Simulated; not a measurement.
Level of theory: DFT PBE, scalar-relativistic, plane waves, PAW. All cells share a 420 eV cutoff and Γ-centred k meshes spaced at most about 0.3 Å⁻¹ (about 0.25 or finer for metals, 2π included). No spin polarisation.

Each guess is relaxed in cell and atoms at zero pressure, on a coarse mesh first where it starts far from rest and then on a converged one. The steps can't lower the symmetry of the start, but it can rise. Energies are static (0 K, no zero-point motion).

Two unrelaxed guesses for TaAlMo₃:

A.

```
CELL_PARAMETERS angstrom
4.27170 0.00000 0.00000
0.00000 4.27170 0.00000
0.00000 0.00000 4.27170
ATOMIC_POSITIONS crystal
Ta 0.00000 0.00000 0.00000
Al 0.50000 0.50000 0.50000
Mo 0.00000 0.50000 0.50000
Mo 0.50000 0.00000 0.50000
Mo 0.50000 0.50000 0.00000
```

B.

```
CELL_PARAMETERS angstrom
4.23480 0.00000 0.00000
0.00000 4.23480 0.00000
0.00000 0.00000 4.23480
ATOMIC_POSITIONS crystal
Ta 0.50000 0.50000 0.50000
Al 0.00000 0.00000 0.00000
Mo 0.00000 0.50000 0.50000
Mo 0.50000 0.50000 0.00000
Mo 0.50000 0.00000 0.50000
```

Question: Which guess leads to the lower structure, and by how much?

Answer: A ends lower, by 0.39 eV/atom. A: Pm-3m at 15.6 Å³/atom → Pm-3m (antiperovskite type) at 18.4 Å³/atom; B: Pm-3m at 15.2 Å³/atom → Pm-3m (antiperovskite type) at 21.4 Å³/atom. Counting all near atoms (those within 1.25 times the shortest distance at each site; a plus sign parts nearer from farther groups), the end of A has Ta 12+8, Al 6, Mo 2 and the end of B has Ta 6, Al 12+8, Mo 2. End of A. Conventional cell: a = 4.511 Å. Around Ta lie 12 Mo at 3.19 Å; Al is surrounded by 6 Mo at 2.26 Å; Mo is surrounded by 2 Al at 2.26 Å, 4 Ta at 3.19 Å and 8 Mo at 3.19 Å. End of B. Conventional cell: a = 4.747 Å. Ta is surrounded by 6 Mo at 2.37 Å; Al has 12 Mo at 3.36 Å; Mo has 2 Ta at 2.37 Å, 4 Al at 3.36 Å and 8 Mo at 3.36 Å.

Cells without such a test can be saddle points. Shaken at random and relaxed again, the end of A falls into a cell with space group R3m (No. 160), 1.47 eV/atom lower and the lowest form computed, so it is a saddle point or a shallow minimum. Even the lowest of the cells shown lies +1.38 eV/atom against the elements. Spin–orbit coupling, which can matter for Ta, is left out. Some structure types and database cells were kept out of the candidates from the start, so a known form may be missing.
